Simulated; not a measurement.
Computed with an electronic-structure code, DFT PBE, scalar-relativistic, plane waves, PAW. Cutoff 420 eV, Γ-centred meshes of about 0.25 Å⁻¹ or finer for metals and 0.3 Å⁻¹ for insulators (2π included), Gaussian smearing. No spin polarisation.

All energies are static (0 K, no zero-point motion).

Two relaxed structures of In2GeO3:

A.

```
CELL_PARAMETERS angstrom
7.19918 -2.57719 0.00000
7.19918 2.57719 0.00000
0.00000 0.00000 5.45526
ATOMIC_POSITIONS crystal
In 0.49781 0.81440 0.25000
In 0.81440 0.49781 0.75000
In 0.50219 0.18560 0.75000
In 0.18560 0.50219 0.25000
Ge 0.87673 0.12327 0.25000
Ge 0.12327 0.87673 0.75000
O 0.53840 0.46160 0.25000
O 0.46160 0.53840 0.75000
O 0.91488 0.91488 0.50000
O 0.08512 0.08512 0.50000
O 0.08512 0.08512 0.00000
O 0.91488 0.91488 0.00000
```

B.

```
CELL_PARAMETERS angstrom
2.68716 -4.65686 0.00000
2.68716 4.65686 0.00000
-1.80482 0.00000 7.39225
ATOMIC_POSITIONS crystal
In 0.50000 0.50000 0.00000
In 0.00000 0.00000 0.50000
In 0.33061 0.66939 0.50000
In 0.66939 0.33061 0.50000
Ge 0.16665 0.83335 0.00000
Ge 0.83335 0.16665 0.00000
O 0.18112 0.54599 0.13745
O 0.45402 0.81888 0.86255
O 0.81888 0.45402 0.86255
O 0.54599 0.18112 0.13745
O 0.91108 0.91108 0.13752
O 0.08892 0.08892 0.86248
```

Problem. Which form is favoured at zero pressure, and by what margin per atom?

Solution. B is lower, by 22 meV/atom. A has space group Cmcm (No. 63), 16.9 Å³/atom and no gap on its mesh; B has space group C2/m (No. 12), 15.4 Å³/atom and no gap. Counting O atoms around Ge and In (those within 1.25 times the shortest such distance or 1.15 times the sum of covalent radii, 1.27 where that leaves under three; a plus sign parts nearer from farther groups; the shortest distance is added where it exceeds 1.18 times the sum of covalent radii; a slash parts the counts of unlike sites), A has In 3, Ge 1+4 and B has In 2 from 2.7 Å/6, Ge 6. In A, around In lie 3 O at 2.45–2.47 Å; Ge has 1 O at 1.74 Å and 4 O at 1.94 Å; O on a site of symmetry m2m is surrounded by 1 Ge at 1.74 Å and 2 In at 2.47 Å; 1 more site not described. In B, In on a site of symmetry 2/m is surrounded by 6 O at 2.21 Å; around Ge lie 6 O at 1.99 Å; O on a site of symmetry 1 is surrounded by 2 Ge at 1.99 Å, 1 In at 2.21 Å, 1 O at 2.50 Å and 1 In at 2.68 Å; 3 more sites not described. Both come from trial cells of a structure search, whose lowest cell (Cmc2_1, 18.4 Å³/atom) lies 35 meV/atom below the lower of the two.

For metals, differences of a few meV/atom aren't resolved. No dispersion correction is applied, so the spacing and binding between layers, chains or molecules are poorly described (Cmcm), and this can change margins and order among such cells. The zero gap of Cmcm may come from the functional, which often closes small gaps, or the cell may be a true semimetal. Cells relaxed within their symmetry can be saddle points. Some types were kept out of the candidates beforehand, so the set may lack a known form.

Timing: 3 of the runs behind this (PBE cell relaxation; inputs of 12 atoms) took 3.8 to 8.4 min of wall time each, on one thread of Arm Neoverse V2. Launch command: `dft run input.yaml --threads 1 --pin off --max-ram 2560MiB --backend cpu --events-out ev --progress --plain --runs-dir out`. The hosts were shared with other jobs. The program was a development build.
